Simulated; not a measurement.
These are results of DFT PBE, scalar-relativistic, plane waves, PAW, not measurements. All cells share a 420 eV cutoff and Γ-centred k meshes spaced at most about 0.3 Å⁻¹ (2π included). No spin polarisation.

Each guess is relaxed in cell and atoms at zero pressure, on a coarse mesh first where it starts far from rest and then on a converged one. The steps can't lower the symmetry of the start, but it can rise. Energies are static (0 K, no zero-point motion).

Two unrelaxed guesses for Zr₂TiO₆:

A. (collinear spin from parallel moments)

```cif
data_structure
_symmetry_space_group_name_H-M 'P-3m1'
_symmetry_Int_Tables_number 164
_cell_length_a 3.6419
_cell_length_b 3.6419
_cell_length_c 8.9209
_cell_angle_alpha 90.000
_cell_angle_beta 90.000
_cell_angle_gamma 120.000
_cell_volume 102.47
loop_
_atom_site_label
_atom_site_type_symbol
_atom_site_symmetry_multiplicity
_atom_site_Wyckoff_symbol
_atom_site_fract_x
_atom_site_fract_y
_atom_site_fract_z
_atom_site_occupancy
Zr1 Zr 2 d 0.66667 0.33333 0.83333 1
Ti1 Ti 1 b 0.00000 0.00000 0.50000 1
O1 O 2 c 0.00000 0.00000 0.75000 1
O2 O 2 d 0.33333 0.66667 0.41667 1
O3 O 2 d 0.66667 0.33333 0.08333 1
```

B. (collinear spin from parallel moments)

```cif
data_structure
_symmetry_space_group_name_H-M 'P-3m1'
_symmetry_Int_Tables_number 164
_cell_length_a 3.6419
_cell_length_b 3.6419
_cell_length_c 8.9209
_cell_angle_alpha 90.000
_cell_angle_beta 90.000
_cell_angle_gamma 120.000
_cell_volume 102.47
loop_
_atom_site_label
_atom_site_type_symbol
_atom_site_symmetry_multiplicity
_atom_site_Wyckoff_symbol
_atom_site_fract_x
_atom_site_fract_y
_atom_site_fract_z
_atom_site_occupancy
Zr1 Zr 2 d 0.33333 0.66667 0.66667 1
Ti1 Ti 1 a 0.00000 0.00000 0.00000 1
O1 O 2 d 0.33333 0.66667 0.91667 1
O2 O 2 d 0.66667 0.33333 0.58333 1
O3 O 2 c 0.00000 0.00000 0.25000 1
```

Question: Which guess leads to the lower structure, and by how much?

Answer: Both fall into one structure. A: P-3m1 at 11.4 Å³/atom → P-3m1 at 10.6 Å³/atom; B: P-3m1 at 11.4 Å³/atom → P-3m1 at 10.6 Å³/atom. Conventional cell: a = 3.578 Å, c = 8.595 Å. Zr is surrounded by 8 O at 2.17–2.27 Å and 3 Ti at 3.47 Å; Ti has 2 O at 2.03 Å, 6 O at 2.15 Å and 6 Zr at 3.47 Å; O on its first site is surrounded by 3 Ti at 2.15 Å, 1 Zr at 2.17 Å and 6 O at 2.40–2.51 Å; O on its second site is surrounded by 4 Zr at 2.20–2.27 Å and 6 O at 2.56 Å; 1 more site not described.

```cif
data_structure
_symmetry_space_group_name_H-M 'P 1'
_symmetry_Int_Tables_number 1
_cell_length_a 3.5779
_cell_length_b 3.5779
_cell_length_c 8.5951
_cell_angle_alpha 90.000
_cell_angle_beta 90.000
_cell_angle_gamma 120.000
_cell_volume 95.29
loop_
_atom_site_label
_atom_site_type_symbol
_atom_site_fract_x
_atom_site_fract_y
_atom_site_fract_z
_atom_site_occupancy
Zr1 Zr 0.33333 0.66667 0.67632 1
Zr2 Zr 0.66667 0.33333 0.32368 1
Ti1 Ti 0.00000 0.00000 0.00000 1
O1 O 0.33333 0.66667 0.92873 1
O2 O 0.66667 0.33333 0.58833 1
O3 O 0.00000 0.00000 0.23618 1
O4 O 0.00000 0.00000 0.76382 1
O5 O 0.33333 0.66667 0.41167 1
O6 O 0.66667 0.33333 0.07127 1
```

Cells without such a test can be saddle points. Shaken at random and relaxed again, the end of A falls into a cell with Zr and Ti ordered on fluorite sites, space group C2 (No. 5), 10 meV/atom lower and the lowest form computed, so it is a saddle point or a shallow minimum. Some types were kept out of the candidates beforehand, so the set may lack a known form.
